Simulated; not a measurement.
**Strain and the gap of PSb (puckered monolayer)**

PSb (puckered monolayer), relaxed with r2SCAN. The sheet's in-plane cell has a = 4.733 Å, b = 3.802 Å (γ = 90.0°), and its outermost atoms lie 2.75 Å apart along the normal. Around P lie 1 P at 2.19 Å and 2 Sb at 2.57 Å; around Sb lie 2 P at 2.57 Å and 1 Sb at 2.90 Å.

The axes x, y and z are those of this cell:
```yaml
crystal:
  lattice:
    - [4.73299, 0.00000, 0.00000]
    - [0.00000, 3.80161, 0.00000]
    - [0.00000, 0.00000, 29.43623]
  atoms:
    - { symbol: P, position: [0.04177, 0.00000, 0.35938] }
    - { symbol: Sb, position: [0.40273, 0.50000, 0.36950] }
    - { symbol: Sb, position: [0.59727, 0.50000, 0.27596] }
    - { symbol: P, position: [0.95823, 0.00000, 0.28608] }
```
The sheet repeats along a and b alone.

Unstrained: The PBE gap is indirect, 0.566 eV (Γ–X (0.77 of the way from Γ) to Γ), below the direct gap of 0.824 eV at Γ–X (0.77 of the way from Γ). The r2SCAN gap is indirect, 0.722 eV (Γ–X (0.77 of the way from Γ) to Γ), below the direct gap of 1.081 eV at Γ–X (0.80 of the way from Γ). The HSE06 gap is indirect, 1.041 eV (Γ–X (0.77 of the way from Γ) to Γ), below the direct gap of 1.347 eV at Γ–X (0.80 of the way from Γ). Meshes: PBE 6×6×1, r2SCAN 6×6×1, HSE06 4×4×1. Strains are changes of length per length. After each strain the atoms were relaxed again with r2SCAN within the symmetry that the strain leaves, so tilts or polar shifts that break it weren't tested; points keep the names that they have in the unstrained zone. Spin-unpolarised throughout. Whether this structure exists isn't addressed.

Changes of the least gap in eV (an overlap counts as a negative gap):
```json
{"strain": "in-plane biaxial +2.5 %", "area change (%)": "+5.1", "space group": "–", "PBE": "+0.147", "r2SCAN": "+0.234", "HSE06": "+0.195", "energy rise, r2SCAN (meV/atom)": "10.0"}
{"strain": "uniaxial +0.5 % along x", "area change (%)": "+0.5", "space group": "–", "PBE": "+0.039", "r2SCAN": "+0.041", "HSE06": "+0.043", "energy rise, r2SCAN (meV/atom)": "0.0"}
{"strain": "in-plane biaxial +1.5 %", "area change (%)": "+3.0", "space group": "–", "PBE": "+0.185", "r2SCAN": "+0.211", "HSE06": "+0.218", "energy rise, r2SCAN (meV/atom)": "3.7"}
{"strain": "in-plane biaxial -5.0 %", "area change (%)": "-9.7", "space group": "–", "PBE": "-0.700", "r2SCAN": "-0.761", "HSE06": "-0.796", "energy rise, r2SCAN (meV/atom)": "48.7"}
```

In-plane biaxial +2.5 %. HSE06: the gap goes from 1.041 to 1.236 eV (+0.195 eV); the edges go from Γ–X (0.77) → Γ to Γ–X (0.72) → Γ–X (0.80). Stress change with r2SCAN, compression positive: xx -0.74, yy -2.00 N/m.

Uniaxial +0.5 % along x, other directions held. HSE06: the gap goes from 1.041 to 1.084 eV (+0.043 eV); the edges go from Γ–X (0.77) → Γ to Γ–X (0.76) → Γ. Stress change with r2SCAN, compression positive: xx -0.09, yy -0.09 N/m.

In-plane biaxial +1.5 %. HSE06: the gap goes from 1.041 to 1.259 eV (+0.218 eV); the edges go from Γ–X (0.77) → Γ to Γ–X (0.74) → Γ. Stress change with r2SCAN, compression positive: xx -0.47, yy -1.26 N/m.

In-plane biaxial -5.0 %. PBE: gap 0.57 before, none (overlap 0.13) after (eV); it has closed. r2SCAN: gap 0.72 before, none (overlap 0.04) after (eV); it has closed. HSE06: the gap goes from 1.041 to 0.245 eV (-0.796 eV); the edges go from Γ–X (0.77) → Γ to Γ–X (0.84) → Γ. Stress change with r2SCAN, compression positive: xx +2.03, yy +5.50 N/m.

Spin-orbit coupling is left out, which matters wherever the heavy atoms make up the band edges.

Overlapping bands make a metal at that level, for which these meshes are coarse; small forces, stresses and energy differences are uncertain. A small overlap in a semilocal functional can be an artefact that a hybrid or GW lifts.

Where an edge lies off the special points, it is a point of the mesh or the k point where a search put PBE's edge or least direct gap, reused for the other functionals, whose own edges may lie a little apart.

The meshes of the hybrids are coarse, so their gaps aren't converged to the digits shown.

For some runs the program warns that the potential is rough where the density is thin, which bears on empty states near the vacuum.

Wall time of the runs with 4 atoms in the input: PBE single point (5 runs), 4.4 to 5.8 s each; r2SCAN single point (5 runs), 13 to 15 s each; HSE06 single point (5 runs), 4.3 to 6.1 min each. They ran on 4 threads of Arm Neoverse V2. Launch command: `dft run input.yaml --threads 4 --pin off --max-ram 5529MiB --backend cpu --events-out ev --progress --plain --runs-dir out`. Each time covers all that its run computed. The hosts were shared, and the program was a development build.
